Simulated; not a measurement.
Structure optimisation: copper, beta-Sn type

All numbers below come from an electronic-structure code, DFT, revPBE, plane waves (420 eV) with PAW, scalar-relativistic. (PAW data from PBE, frozen cores regenerated.)

k-point mesh 14×14×10, Fermi-Dirac smearing 0.1 eV, no spin polarisation. Cell and atoms relax.

Starting structure:

```yaml
crystal:
  lattice:
    - [-2.2477036591, 2.2477036591, 1.2272461979]
    - [2.2477036591, -2.2477036591, 1.2272461979]
    - [2.2477036591, 2.2477036591, -1.2272461979]
  atoms:
    - { symbol: Cu, position: [0.0, 0.0, 0.0] }
    - { symbol: Cu, position: [0.75, 0.25, 0.5] }
hamiltonian:
  xc: revpbe
  pseudopotentials:
    kind: paw
    paw:
      Cu: "pseudopotentials/Cu.paw"
basis:
  ecutwfc: 420
  fft_grid_basis: typed
kpoints:
  mp_grid: { grid: [14, 14, 10], shift: [0, 0, 0] }
magnetization:
  spin_polarized: false
scf:
  occupations: { method: fermi_dirac, width: 0.1 }
relax:
  max_steps: 60
  f_tol: 0.01
  cell: {}
```

Task: The pressure at the start is 11.6 GPa. By how much does the volume change?

Result: From 12.40 to 12.29 Å³ per atom, -0.9 %. The final cell has a = 2.590 Å, c = 4.232 Å (c/a = 1.634).

The cell has left the beta-Sn structure type; it ends in P6_3/mmc.

Task: How much energy does the relaxation gain?

Result: 352.3 meV per atom.

The k-point mesh keeps fewer symmetry operations than the starting structure has, so the cell can leave it.

The revPBE relaxation behind this (2 atoms in its input) took 3.3 min (wall time) on 2 threads (processor not recorded). The program was a development build.
